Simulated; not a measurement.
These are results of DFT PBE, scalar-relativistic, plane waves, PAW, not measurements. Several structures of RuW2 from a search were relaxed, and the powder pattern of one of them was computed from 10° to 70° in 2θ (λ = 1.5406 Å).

Cu Kα1 powder pattern (kinematic, no thermal factors).
| 2θ (°) | relative intensity |
| --- | --- |
| 12.70 | 6 |
| 25.56 | 7 |
| 37.34 | 3 |
| 38.76 | 33 |
| 39.60 | 100 |
| 45.80 | 63 |
| 54.92 | 4 |
| 66.21 | 23 |
| 67.16 | 1 |
| 67.36 | 20 |

Task: Which structure gives it?
A.

```cif
data_structure
_symmetry_space_group_name_H-M 'P6_3/mmc'
_symmetry_Int_Tables_number 194
_cell_length_a 2.7854
_cell_length_b 2.7854
_cell_length_c 13.8305
_cell_angle_alpha 90.000
_cell_angle_beta 90.000
_cell_angle_gamma 120.000
_cell_volume 92.93
loop_
_atom_site_label
_atom_site_type_symbol
_atom_site_symmetry_multiplicity
_atom_site_Wyckoff_symbol
_atom_site_fract_x
_atom_site_fract_y
_atom_site_fract_z
_atom_site_occupancy
Ru1 Ru 2 c 0.33333 0.66667 0.25000 1
W1 W 4 f 0.33333 0.66667 0.58899 1
```

B.

```cif
data_structure
_symmetry_space_group_name_H-M 'P4/nmm:1'
_symmetry_Int_Tables_number 129
_cell_length_a 3.1877
_cell_length_b 3.1877
_cell_length_c 9.2450
_cell_angle_alpha 90.000
_cell_angle_beta 90.000
_cell_angle_gamma 90.000
_cell_volume 93.94
loop_
_atom_site_label
_atom_site_type_symbol
_atom_site_symmetry_multiplicity
_atom_site_Wyckoff_symbol
_atom_site_fract_x
_atom_site_fract_y
_atom_site_fract_z
_atom_site_occupancy
Ru1 Ru 2 c 0.00000 0.50000 0.89982 1
W1 W 2 c 0.00000 0.50000 0.58274 1
W2 W 2 c 0.50000 0.00000 0.76438 1
```

C.

```cif
data_structure
_symmetry_space_group_name_H-M 'P-3m1'
_symmetry_Int_Tables_number 164
_cell_length_a 2.7783
_cell_length_b 2.7783
_cell_length_c 6.9637
_cell_angle_alpha 90.000
_cell_angle_beta 90.000
_cell_angle_gamma 120.000
_cell_volume 46.55
loop_
_atom_site_label
_atom_site_type_symbol
_atom_site_symmetry_multiplicity
_atom_site_Wyckoff_symbol
_atom_site_fract_x
_atom_site_fract_y
_atom_site_fract_z
_atom_site_occupancy
Ru1 Ru 1 a 0.00000 0.00000 0.00000 1
W1 W 2 d 0.66667 0.33333 0.32202 1
```

Result: C. Its strongest line, at 2θ = 39.60°, has d = λ/(2 sin θ) = 2.274 Å and is the (1 0 1) reflection of the conventional P-3m1 cell with a = 2.778 Å, c = 6.964 Å. The others have their strongest lines at 40.7° (P4/nmm); 42.2° (P6_3/mmc). In energy it lies 95 meV/atom above the lowest of those shown.

These are computed cells and needn't be stable.

Time and hardware: 3 of the runs behind this (PBE cell relaxation; inputs of 3 to 6 atoms) needed 70 s to 4.3 min of wall time each, on one thread of Intel Xeon at 2.5 GHz (Skylake/Cascade Lake). Launch command: `dft run input.yaml --threads 1 --pin off --max-ram 2560MiB --backend cpu --events-out ev --progress --plain --runs-dir out`. The hosts were shared, so the times are rough. The program was a development build.
